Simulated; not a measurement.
BAs in the wurtzite structure, relaxed with r2SCAN: 5 runs in a plane-wave code, each a calculation of independent-particle optics. The symmetry is P6_3mc (No. 186, hexagonal); conventional cell a = 3.365 Å, c = 5.575 Å, 13.67 Å³ an atom. B is surrounded by 4 As at 2.07–2.09 Å; As is surrounded by 4 B at 2.07–2.09 Å. Values at 0 K without nuclear motion; spin polarisation is off, and the phase may be a hypothetical one.

```
B As
1.0
     3.36545    0.00000    0.00000
    -1.68273    2.91457    0.00000
     0.00000    0.00000    5.57518
B As
2 2
Direct
  0.33333 0.66667 0.00043
  0.66667 0.33333 0.50043
  0.33333 0.66667 0.37457
  0.66667 0.33333 0.87457
```

On meshes this coarse, single peaks can be features of the mesh. No local fields, no excitons; the zone sum runs over the cells of the mesh, and ε∞ includes the bands left out of the spectrum. Up to four peaks are listed, those above 15 % of the tallest and inside the complete range; the four can differ from row to row. Rows marked drawn have settings drawn at random (some not listed).

| functional | k mesh | broadening (eV) | scissors (eV) | range (eV) | settings | direct gap on the mesh before scissors (eV) | ε∞ xx | ε∞ yy | ε∞ zz | complete up to (eV) | tallest peaks of mean ε₂ (eV) |
| --- | --- | --- | --- | --- | --- | --- | --- | --- | --- | --- | --- |
| PBE | 12×12×4 | 0.1 | 0.00 | 0–12 | chosen | 2.16 | 9.77 | 9.77 | 10.39 | 12.0 | 5.10 5.40 5.70 |
| r2SCAN | 12×12×4 | 0.1 | 0.00 | 0–12 | chosen | 2.43 | 9.00 | 9.00 | 9.56 | 12.0 | 5.50 5.85 |
| LDA | 12×12×4 | 0.1 | 0.00 | 0–12 | chosen | 2.15 | 9.91 | 9.91 | 10.52 | 12.0 | 5.00 5.35 5.65 |
| PBE | 12×12×4 | 0.1 | 0.83 (to HSE06) | 0–12 | chosen | 2.16 | 8.68 | 8.68 | 9.16 | 12.0 | 5.90 6.25 6.55 |

Task: Estimate from these rows what the further settings give.
```
functional   k mesh  broadening (eV)  scissors (eV)  range (eV)  settings
       LDA  12×12×6              0.4           0.60        0–15     drawn
```

Result:
```tsv
functional	k mesh	broadening (eV)	scissors (eV)	range (eV)	settings	direct gap on the mesh before scissors (eV)	ε∞ xx	ε∞ yy	ε∞ zz	complete up to (eV)	tallest peaks of mean ε₂ (eV)
LDA	12×12×6	0.4	0.60	0–15	drawn	2.15	9.19	9.19	9.72	15.0	6.10
```

The fundamental gap is indirect (1.14 eV with PBE on 12×12×4); the table holds the direct one.

The runs are scalar-relativistic, without spin-orbit coupling.

Run times: 5 timed runs behind this (inputs of 4 atoms) took 81 s to 1.8 min of wall time each (median 85 s), on 4 threads of Arm Neoverse V1. Launch command: `dft run input.yaml --threads 4 --pin off --max-ram 3686MiB --backend cpu --events-out ev --progress --plain --runs-dir out`. The hosts were shared with other jobs. The program was a development build.
